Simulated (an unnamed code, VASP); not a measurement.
Ni in VASP and in the unnamed code

```
Ni
1.0
     2.41044    0.00000    0.00000
    -1.20522    2.08751    0.00000
     0.00000    0.00000    3.96323
Ni
2
Direct
  0.33333 0.66667 0.25000
  0.66667 0.33333 0.75000
```

Alike in both runs: task single point; functional PBEsol; k mesh 17 × 17 × 9; occupations fermi-dirac, width 0.1 eV; no spin polarisation.

|  | VASP | unnamed code |
| --- | --- | --- |
| version | VASP 6.6.1 | unnamed code |
| potentials or method | VASP PAW PBE potentials, release 64 (Ni) | plane waves (420 eV) with PAW, scalar-relativistic |
| plane-wave cutoff (eV) | 520 | 420 |
| valence electrons in the cell | 20 | 36 |

```csv
,VASP,unnamed code,unnamed code less VASP
pressure (GPa),10.2,10.4,+0.23
```

The two sets of potentials don't hold the same shells in valence. The unnamed code warned: «pseudo_functional_mismatch».

Caveats: the PAW data sets were made with another functional, which shifts forces and pressure a little (VASP); the run has no spin polarisation. Spin polarisation is off, so any magnetic state and its effect on volume and gap are missing.
